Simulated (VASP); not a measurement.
Wanted: the native input for a VASP 6.6.1 run.

```
Task                   : single point
Functional             : PBE
Potentials or basis    : VASP PAW PBE potentials, release 64 (Rb_sv, Cl)
Cutoff                 : 520 eV
k mesh                 : 6 × 6 × 6
Occupations            : fermi-dirac, width 0.02 eV
Spin                   : no spin polarisation
Dipole correction      : no
Further INCAR settings : ALGO = Fast; EDIFF = 1e-07; NBANDS = 15
```

The structure of RbCl lies in POSCAR:

```
RbCl
1.0
    0.0000000000      3.8580421363      3.2921248950
    3.8580421363      0.0000000000      3.2921248950
    3.8580421363      3.8580421363      0.0000000000
Rb Cl
1 1
Direct
    0.0000000000      0.0000000000      0.0000000000
    0.2500000000      0.2500000000      0.2500000000
```

The cell was built by a generator and needn't be a form met in nature.

The cell isn't the ideal one: epitaxial_xy strain +4.6%.

One way to write it, as run:

INCAR

```
SYSTEM = RbCl
ALGO = Fast
EDIFF = 1E-7
ENCUT = 520
GGA = PE
ISIF = 2
ISMEAR = -1
LASPH = .True.
LCHARG = .True.
LELF = .True.
LREAL = .False.
LVHAR = .True.
LWAVE = .False.
NBANDS = 15
NELM = 100
PREC = Accurate
SIGMA = 0.02
```

KPOINTS

```
k-points
0
Gamma
  6 6 6
  0 0 0
```

Potentials or basis: VASP PAW PBE potentials, release 64 (Rb_sv, Cl).

Launch:

```bash
$ cat potpaw_PBE.64/Rb_sv/POTCAR potpaw_PBE.64/Cl/POTCAR > POTCAR
$ mpirun -np 1 vasp_std > vasp.out
```

It gave:

* Pressure: 0.3 GPa
* Band gap on the k mesh: 4.47 eV, indirect (least direct gap 4.60 eV)

It took 54 s on 1 thread of Intel(R) Xeon(R) Platinum 8559C (Emerald Rapids), on a shared host, peak memory 0.25 GiB.
